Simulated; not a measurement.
Trial structure of Ti₂AlN₃, not yet relaxed:

```
CELL_PARAMETERS angstrom
3.28216 0.00000 0.00000
-1.64108 2.84243 0.00000
0.00000 0.00000 8.03961
ATOMIC_POSITIONS crystal
Ti 0.00000 0.00000 0.00000
Ti 0.66667 0.33333 0.33333
Al 0.33333 0.66667 0.66667
N 0.33333 0.66667 0.91667
N 0.66667 0.33333 0.58333
N 0.00000 0.00000 0.25000
```

These are results of DFT PBE, scalar-relativistic, plane waves, PAW, not measurements. Cutoff 420 eV; k points 6×6×2 on the computed 6-atom cell (Γ-centred); Gaussian smearing, width 0.10 eV; collinear spin from starting moments 1.0 1.0 0.0 0.0 0.0 0.0 μB.

Formation energies are uncorrected and refer to the elements' standard structures at the same level (N₂ as a molecule).

Question: How far from equilibrium is it?

Answer: The pressure is -10.5 GPa (the mean over three directions, positive in compression), the largest force is 1.26 eV/Å, and the energy is −1.26 eV/atom against the elements. The shortest distance is 2.01 Å.

Question: How much does it gain on relaxing, and where does it end?

Answer: Relaxing gains under 0.1 eV/atom (the start's value is from the coarse mesh, so the gain is rough) in 12 ionic steps and ends at −1.30 eV/atom on the finer mesh. The symmetry stays P3m1 (No. 156). The volume per atom shrinks by 6.5 %, from 12.5 to 11.7 Å³. The shortest distance goes from 2.01 Å (Al–N and Ti–N) to 1.93 Å (Al–N). Conventional cell: a = 3.191 Å, c = 7.955 Å. Ti on its first site is surrounded by 4 N at 1.99 Å; Al is surrounded by 4 N at 1.93 Å; around N on its first site lie 1 Al at 1.93 Å and 3 Ti at 1.99 Å; 3 more sites not described.

The last run used a 12×12×6 mesh (in the run's order of axes) for its 6-atom cell and Gaussian smearing of 0.10 eV. The relaxation can't lower the symmetry of the start. Symmetry constrained the relaxation, so the result can be a saddle point. Another cell of Ti2AlN3 relaxed alike, in P-3m1, lies 190 meV/atom lower, so this cell isn't the stable form at this level.

Wall-clock times with 6 atoms in the input, where recorded: PBE single point, 10 s; PBE cell relaxation (3 runs), 41 to 80 s each. They ran on one thread of Intel Xeon at 2.7 GHz. Launch command: `dft run input.yaml --threads 1 --pin off --max-ram 2560MiB --backend cpu --events-out ev --progress --plain --runs-dir out`. This isn't a like-for-like benchmark. The hosts were shared with other jobs. The program was a development build.
